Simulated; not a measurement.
NaEuO₂ in the NaFeO2-type structure

The computed numbers are results of PBEsol, scalar-relativistic (collinear spin) in a plane-wave PAW code at 420 eV, Γ-centred 10×10×10 mesh, 0.05 eV Gaussian smearing; PAW files: the program's generated set soft_2.

```cif
data_structure
_symmetry_space_group_name_H-M 'P 1'
_symmetry_Int_Tables_number 1
_cell_length_a 5.8474
_cell_length_b 5.8474
_cell_length_c 5.8474
_cell_angle_alpha 34.476
_cell_angle_beta 34.476
_cell_angle_gamma 34.476
_cell_volume 57.15
loop_
_atom_site_label
_atom_site_type_symbol
_atom_site_fract_x
_atom_site_fract_y
_atom_site_fract_z
_atom_site_occupancy
Na1 Na 0.50000 0.50000 0.50000 1
Eu1 Eu 0.00000 0.00000 0.00000 1
O1 O 0.26164 0.26164 0.26164 1
O2 O 0.73836 0.73836 0.73836 1
```

The cell came from substitution into a structure type; whether the compound takes it is for experiment to say.

Magnetic state: ferromagnetic, site spin moments Eu 5.98; O -0.12 μB.

The cell above was scaled in volume, and shape and atoms were relaxed at each volume within its symmetry. Energies are counted from the cell above.

```
V (Å³/atom)  ΔE (meV/atom)  P (GPa)  largest moment (μB)
      13.72            5.6      3.3                 5.96
      14.00            1.3      1.6                 5.97
      14.29            0.0      0.0                 5.98
      14.57            1.3     -1.4                 5.99
      14.86            4.9     -2.7                 5.99
```

Problem. What do the points give for the equilibrium volume, the bulk modulus and its pressure derivative (third-order Birch–Murnaghan)?

Solution. V0 = 14.29 Å³/atom, B0 = 73 GPa, B0′ = 4.2.

B0·V0 = 73.4 GPa × 14.29 Å³ = 6.54 eV/atom sets the scale: near the minimum ΔE ≈ ½ B0 V0 x², with x = V/V0 − 1, and a pressure of 0.7 GPa squeezes the volume by about 1 %. At the ends of the curve: x = −4.0 % predicts 5.2 meV/atom and the run gives 5.6; x = +4.0 % predicts 5.2 meV/atom and the run gives 4.9. Compression costs more and expansion less than the parabola says, since the crystal stiffens as it shrinks; B0′ measures that.

No spin–orbit coupling, a notable omission for heavy elements. The run wasn't fully tested for a lower electronic state. Site moments are of spin, integrated over atomic spheres. For an f⁶ shell, the formal count of Eu here, Hund's rules give L = S = 3 and J = 0, a non-magnetic ion. Spin-polarised DFT, with or without U, favours a large spin moment instead, a known failure, so moments and magnetic energies here aren't predictions. No antiparallel order was tried. The run is a metal.

Time and hardware: 5 of the runs behind this (inputs of 4 atoms) took 35 to 49 s of wall time each (median 47 s), on 4 threads (processor not recorded). The program was a development build.
